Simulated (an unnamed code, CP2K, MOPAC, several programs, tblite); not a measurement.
Energy against volume for AlGa₃N₄ as one 8-atom ordering (P-43m) on the zincblende lattice, at fixed shape and fractional coordinates, computed by several methods (PBE and r2SCAN, where shown, with plane waves in the unnamed code); the cell shown is that of r2SCAN. With free coordinates or axes held, a curve is too stiff, and on another method's shape its minimum isn't the method's own volume. The symmetry is P-43m (No. 215, cubic); conventional cell a = 4.465 Å, 11.13 Å³ an atom. Al has 4 N at 1.89 Å; N has 1 Al at 1.89 Å and 3 Ga at 1.95 Å; Ga has 4 N at 1.95 Å. These are computed values for a spin-unpolarised cell that may be hypothetical; none is a measurement. Energies count from each curve's lowest point; fits are third-order Birch-Murnaghan.

```cif
data_structure
_symmetry_space_group_name_H-M 'P-43m'
_symmetry_Int_Tables_number 215
_cell_length_a 4.4655
_cell_length_b 4.4655
_cell_length_c 4.4655
_cell_angle_alpha 90.000
_cell_angle_beta 90.000
_cell_angle_gamma 90.000
_cell_volume 89.04
loop_
_atom_site_label
_atom_site_type_symbol
_atom_site_symmetry_multiplicity
_atom_site_Wyckoff_symbol
_atom_site_fract_x
_atom_site_fract_y
_atom_site_fract_z
_atom_site_occupancy
Al1 Al 1 a 0.00000 0.00000 0.00000 1
N1 N 4 e 0.24466 0.24466 0.24466 1
Ga1 Ga 3 c 0.50000 0.50000 0.00000 1
```

PBE, on the shape of its own relaxed cell:
```
V (Å³/atom)  E (meV/atom)
     10.788         25.59
     11.133          6.09
     11.477          0.00
     11.821          5.41
     12.165         20.58
```
V₀ = 11.48 Å³ an atom and B₀ = 177 GPa.

light PBE (260 eV and a coarse mesh), on the shape of the cell shown:
```tsv
V (Å³/atom)	E (meV/atom)
10.240	180.59
10.685	28.33
11.130	56.89
11.576	0.00
12.021	72.31
12.466	87.13
```
The points scatter about the fit by more than 0.3 meV an atom, since at so low a cutoff the number of plane waves jumps with the volume, so no fit is quoted.

PBE/SZV (CP2K), on the shape of the cell shown:
```csv
V (Å³/atom),E (meV/atom)
9.795,292.35
10.463,123.99
11.130,34.19
11.798,0.00
12.466,7.68
```
V₀ = 11.99 Å³ an atom and B₀ = 161 GPa.

**Question.** GFN2-xTB (tblite), on the shape of the cell shown, as a cluster of 64 atoms at the zone centre, gives
```tsv
V (Å³/atom)	E (meV/atom)
9.795	37.21
10.463	0.00
11.130	5.91
11.798	40.98
12.466	96.42
```
What equilibrium volume and bulk modulus follow?

**Answer.** V₀ = 10.68 Å³ an atom and B₀ = 144 GPa.

PM7 (MOPAC), on the shape of the cell shown, as a cluster of 64 atoms at the zone centre:
```tsv
V (Å³/atom)	E (meV/atom)
9.795	751.61
10.463	329.18
11.130	92.57
11.798	0.00
12.466	11.61
```
The points scatter about the fit by more than 0.3 meV an atom, so no fit is quoted.

Wall times, where recorded: PBE single point in the unnamed code (11 runs, 8 atoms), 0.39 to 2.5 s each on 2 threads. They ran on Arm Neoverse V2. The hosts were shared, and the unnamed code was a development build.
